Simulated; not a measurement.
# PtSe (F-43m): notebook

One crystal, PtSe, is run at these levels: PBE; tasks: single point.

Program: an electronic-structure code. These are calculated values, not measurements. Logs are shortened: lines on timing, memory, paths and dates and some standing lists are left out, and cuts for length are marked.

### Step 1. The crystal as given

The structure is cubic, space group F-43m (No. 216). The conventional cell has a = 6.075 Å, b = 6.075 Å, c = 6.075 Å, α = 90.00°, β = 90.00°, γ = 90.00°. Around Pt (site symmetry -43m) lie 4 Se at 2.63 Å. Se (site symmetry -43m) is surrounded by 4 Pt at 2.63 Å.

The cell comes from a database or a generator and needn't be the stable form of this composition.

### Step 2. Single point, PBE, 28.01 Å³/atom

input.yaml reads:

```yaml
crystal:
  lattice:
    - [-0.0607489446, 3.03744723, 3.03744723]
    - [3.03744723, -0.0607489446, 3.03744723]
    - [2.9766982854, 2.9766982854, 0.0]
  atoms:
    - { symbol: Pt, position: [0.0, 0.0, 0.0] }
    - { symbol: Se, position: [0.25, 0.25, 0.25] }
hamiltonian:
  xc: pbe
  pseudopotentials: { kind: paw }
kpoints:
  mp_grid: { grid: [7, 7, 7] }
scf:
  occupations: { method: fermi_dirac, width: 0.05 }
output:
  forces: true
  stress: true
  eigenvalues: true
```

Potentials or basis: built-in PAW.

Launch:

```
$ dft run input.yaml --threads 2 --pin off --max-ram 5632MiB --backend cpu --events-out ev --progress --plain --runs-dir out
```

Standard output:

```text
Warning: RAYON_NUM_THREADS=2 ignored (pool sized by the plan → 2); use --threads N
Engine: dft, aarch64-unknown-linux-gnu
Pseudopotentials: kind: paw
Pseudopotential: Pt, paw, valence charge 18, recommended cutoff 420 eV (normal), Pt.paw
Pseudopotential: Se, paw, valence charge 16, recommended cutoff 420 eV (normal), Se.paw
Functional definition: PBE
  parameter kappa = 0.804
  parameter beta = 0.06672455060314922
  exchange = pbe_x(kappa = kappa, mu = beta*pi^2/3)
  correlation = pbe_c(beta = beta)
Crystal: 2 atoms, lattice volume = 56.025 Å³
Basis set: ecut = 420 eV, 1083 PW (Γ), exchange–correlation on 60×60×60 points (8 copies of the dense FFT grid, shifted against one another)
Bands: 21, of which v1, the nominal top of the filled ones, is band 17 counted from 1 (16 counted from 0)
Symmetry: 4 space group operations
Space group: Imm2 (ITA 44), of the structure as read, at distance tolerance 3.8e-5 Å
k-points: 64 of 343 (time reversal used)
Non-local potential: Pt, projectors of the file, l = 0: 3, l = 1: 2, l = 2: 2, l = 3: 1
Non-local potential: Se, projectors of the file, l = 0: 2, l = 1: 2, l = 2: 3, l = 3: 1
PAW form: soft (Blöchl's): semilocal exchange-correlation on the pseudo side does not see the compensation charge
PAW one-centre angular grid: Pt, 590 points (default); XC on 64 Gauss nodes
PAW one-centre angular grid: Se, 590 points (default); XC on 64 Gauss nodes
Initial density: superposition of atomic densities (neutral atoms: chi_scale 0, normalization atom), corrected by the library's trained network
Initial wavefunctions: pseudopotential atomic-orbital guess
Functional: x = pbe(κ = 0.804, μ = 0.2195149727645171), c = pbe(β = 0.06672455060314922)
SCF iter   1: F=—  HF=-17991.627191 eV  |F-HF|=—  |Δ(HF+E_count)|=         —  Δρ=2.93e-3  dr2=7.82e-3  ethr=1.77e-3  ⟨swp⟩=5.8  Hψ=5741  notcnv=0
preconditioner: auto → LDOS  [metal: Δε(μ)=0.056 eV  Ē_g=8.346 eV  σ=0.050 eV  W_gap=0.27  n_scr=14 (ndim 8)  ℏωp=19.8 eV  f_vac=0.160  D(μ)=2.11/eV (n_scr^D=14)  β→1.0]
SCF iter   2: F=—  HF=-17991.627908 eV  |F-HF|=—  |Δ(HF+E_count)|=   7.17e-4  Δρ=8.96e-4  dr2=6.80e-4  ethr=2.30e-5  ⟨swp⟩=2.0  Hψ=2541  notcnv=0
SCF iter   3: F=—  HF=-17991.627887 eV  |F-HF|=—  |Δ(HF+E_count)|=   2.14e-5  Δρ=5.13e-4  dr2=1.41e-4  ethr=2.00e-6  ⟨swp⟩=2.1  Hψ=1872  notcnv=0
SCF iter   4: F=—  HF=-17991.627847 eV  |F-HF|=—  |Δ(HF+E_count)|=   3.92e-5  Δρ=8.05e-5  dr2=3.71e-6  ethr=4.15e-7  ⟨swp⟩=2.5  Hψ=2173  notcnv=0
SCF iter   5: F=—  HF=-17991.627846 eV  |F-HF|=—  |Δ(HF+E_count)|=   9.96e-7  Δρ=1.78e-5  dr2=1.22e-7  ethr=1.09e-8  ⟨swp⟩=2.1  Hψ=2162  notcnv=0
SCF iter   6: F=-17991.627846 eV  HF=-17991.627846 eV  |F-HF|=1.82e-11  |Δ(HF+E_count)|=   1.51e-7  Δρ=5.53e-6  dr2=1.96e-8  ethr=2.94e-10  ⟨swp⟩=5.1  Hψ=5415  notcnv=0
SCF 1 converged in 6 iterations: F = -17991.627846 eV  dr2 = 1.96e-8
SCF converged after 6 iterations
Free energy (F): -17991.627846 eV
Harris-Foulkes:  -17991.627846 eV  (|F-HF|=1.82e-11)
Internal energy: -17991.610141 eV  (E = F + TS)
E sigma→0 (E₀):  -17991.618994 eV
Entropy (-TS):   -0.017706 eV (-8.853 meV/atom)
Fermi energy:    8.327003 eV
--- Per-component energies (eV) ---
  E_band       = -772.582979
  E_kinetic    = 749.522522
  E_local      = -5181.613479  (includes V_loc(G=0)·N_el)
  E_nonlocal   = -391.807045
  E_hartree    = 2260.110459
  E_xc         = -361.507978
  E_vxc        = -394.930376  (∫ρ·V_xc dr)
  E_paw        = -11367.832118  (= ΣΔE_a)
  E_vpaw       = -73.976180  (= ΣTr[D̂ρ^β])
  E_aug_tail   = -0.000385  (compensation charges beyond the density's cutoff)
  E_ewald      = -3698.482117
  E_smearing   = -0.017706  (= −TS)
  E_closure    = 0.000000  (closes the sum)
  Σ components = -17991.627846   (vs F -17991.627846, Δ=0.00e0)
--- Forces (eV/Å), atoms counted from 1 ---
  atom   1  Pt     0.00000000    -0.00000000     0.02676821
  atom   2  Se     0.00000000    -0.00000000    -0.02675425
  max |Σ_I F_I| component: 1.40e-5 eV/Å
--- Stress (GPa, compression-positive) ---
      -11.156298       0.309839       0.000000
        0.309839     -11.156298       0.000000
        0.000000       0.000000     -11.135413
  P = ⅓ Tr σ = -11.1493 GPa (-111.493 kbar)
--- Band table (eV; the first three rows and the last of 64) ---
  k-point 0: bands = ["-89.3444", "-43.6225", "-43.5882", "-43.5520", "-40.1367", "-40.1363", "-40.1327", "-40.1303", "-40.1297", "-5.2976", "3.9451", "3.9779", "4.0188", "6.2069", "6.2102", "8.6446", "9.9615", "10.0103", "10.0593", "14.6535", "14.9226"]
  k-point 1: bands = ["-89.3444", "-43.6227", "-43.5883", "-43.5520", "-40.1368", "-40.1364", "-40.1327", "-40.1303", "-40.1297", "-5.2164", "3.7966", "4.0316", "4.0790", "6.1901", "6.1902", "8.4306", "9.7438", "9.8071", "10.1317", "14.5346", "14.9509"]
  k-point 2: bands = ["-89.3444", "-43.6231", "-43.5884", "-43.5521", "-40.1373", "-40.1365", "-40.1327", "-40.1304", "-40.1297", "-5.0268", "3.5570", "4.1631", "4.2046", "6.2008", "6.2045", "7.4806", "9.2451", "9.3111", "10.5114", "14.6671", "15.4518"]
  k-point 63: bands = ["-89.3444", "-43.6228", "-43.5891", "-43.5524", "-40.1370", "-40.1370", "-40.1327", "-40.1308", "-40.1300", "-4.7283", "3.2027", "4.6217", "4.7339", "6.1760", "6.4146", "6.4435", "7.2733", "7.7893", "12.8621", "12.9849", "17.0413"]
```

Run time: 2.4 s. Hardware: 2 threads of Arm Neoverse V2, shared host; peak memory 0.38 GiB.

What came out:

```yaml
Free_energy: -17991.6278 eV
Pressure: -11.1 GPa
Largest_force: 0.027 eV/Å
Band_gap_on_the_k_mesh: none (metal or under the smearing width)
```

### Step 3. Single point, PBE, 28.02 Å³/atom

Edit input.yaml of step 2 so:

```diff
@@ -2,5 +2,5 @@
   lattice:
-    - [-0.0607489446, 3.03744723, 3.03744723]
-    - [3.03744723, -0.0607489446, 3.03744723]
-    - [2.9766982854, 2.9766982854, 0.0]
+    - [-0.0303744723, 3.03744723, 3.03744723]
+    - [3.03744723, -0.0303744723, 3.03744723]
+    - [3.0070727577, 3.0070727577, 0.0]
   atoms:
@@ -19 +19,5 @@
   eigenvalues: true
+  write_density: true
+  write_potential: true
+  elf: true
+  volumetric_format: npy
```

Potentials or basis: built-in PAW.

Launch:

```
$ dft run input.yaml --threads 2 --pin off --max-ram 5632MiB --backend cpu --events-out ev --progress --plain --runs-dir out
```

It took 3.3 s on 2 threads of Arm Neoverse V2, shared host; peak memory 0.39 GiB.

The run converged. Its results:

```yaml
Free_energy: -17991.6284 eV
Pressure: -11.2 GPa
Largest_force: 0.012 eV/Å
Band_gap_on_the_k_mesh: none (metal or under the smearing width)
```
